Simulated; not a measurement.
The cell of Sr4AuN3 is invented: random cell by space group and Wyckoff sites (Amm2, No. 38). Lengths were set from tabulated atomic sizes, so they are only a guess.

```cif
data_structure
_symmetry_space_group_name_H-M 'Amm2'
_symmetry_Int_Tables_number 38
_cell_length_a 7.1687
_cell_length_b 6.6708
_cell_length_c 7.3441
_cell_angle_alpha 90.000
_cell_angle_beta 90.000
_cell_angle_gamma 90.000
_cell_volume 351.20
loop_
_atom_site_label
_atom_site_type_symbol
_atom_site_symmetry_multiplicity
_atom_site_Wyckoff_symbol
_atom_site_fract_x
_atom_site_fract_y
_atom_site_fract_z
_atom_site_occupancy
Sr1 Sr 8 f 0.29410 0.80324 0.00673 1
Au1 Au 2 b 0.50000 0.50000 0.04521 1
N1 N 4 c 0.75456 0.50000 0.26941 1
N2 N 2 a 0.00000 0.50000 0.54061 1
```

Level of theory: DFT PBE, scalar-relativistic, plane waves, PAW. Cutoff 420 eV, Gaussian smearing, Γ-centred meshes. Cell and atoms relax first on a coarse mesh, the cell is then made exact in the group found at 0.06 to 0.08 Å, and last on a converged mesh; the steps can't lower the symmetry of their start. No spin polarisation.

A guess keeps its type if space group and coordination stay and the shape of the cell changes little (axis ratios within about 15 %, angles within 6°); the volume may change.

**Question.** Will the relaxed cell still be of the starting type?

**Answer.** It doesn't keep its type. The symmetry goes from Amm2 (No. 38) to P4/mmm (No. 123). The volume per atom grows by 14.3 %, from 22.0 to 25.1 Å³. The shortest distance goes from 2.21 Å (Sr–N) to 2.06 Å (Au–N). Counting neighbours within 15 % of an atom's shortest distance, the start has Au 6, N 3/6, Sr 3 and the end Au 2, N 1/8, Sr 2. In detail, at the end Sr has 2 N at 2.50 Å, 2 N at 2.95 Å, 5 Sr at 3.28–3.47 Å and 2 Au at 3.52 Å; Au has 2 N at 2.06 Å and 8 Sr at 3.52 Å; N on a site of symmetry 4mm is surrounded by 1 Au at 2.06 Å and 4 Sr at 2.50 Å; 1 more site not described.

Space group P4/mmm (No. 123). a = 4.912 Å, b = 4.912 Å, c = 8.316 Å, α = 90.00°, β = 90.00°, γ = 90.00°
```json
{"atom": "Sr", "site": "4i", "symmetry": "2mm.", "x": "0.5000", "y": "0.0000", "z": "0.1970"}
{"atom": "Au", "site": "1d", "symmetry": "4/mmm", "x": "0.5000", "y": "0.5000", "z": "0.5000"}
{"atom": "N", "site": "2h", "symmetry": "4mm", "x": "0.5000", "y": "0.5000", "z": "0.7474"}
{"atom": "N", "site": "1a", "symmetry": "4/mmm", "x": "0.0000", "y": "0.0000", "z": "0.0000"}
```

Energies over the elements count from the elements' standard structures at the same level (N₂ as a molecule), with no fitted energy shifts.

**Question.** At what energy does it end?

**Answer.** −0.27 eV/atom. A negative formation energy is needed for stability but isn't enough: competing phases decide.

The last run used a 6×6×4 mesh (in the run's order of axes) for its 8-atom cell and Gaussian smearing of 0.10 eV. These runs have no spin–orbit coupling, which can matter for Au. With its atoms moved at random it went lower on a coarse mesh, which no converged run confirmed.

In counts of neighbours, a slash parts the counts of unlike sites.

Wall time of the runs with 8 atoms in the input, where recorded: PBE single point (2 runs), 67 to 73 s each; PBE cell relaxation (2 runs), 3.6 to 5.5 min each. They ran on one thread of Intel Xeon at 2.5 GHz (Skylake/Cascade Lake). Launch command: `dft run input.yaml --threads 1 --pin off --max-ram 2560MiB --backend cpu --events-out ev --progress --plain --runs-dir out`. This isn't a like-for-like benchmark. The hosts were shared with other jobs. The program was a development build.
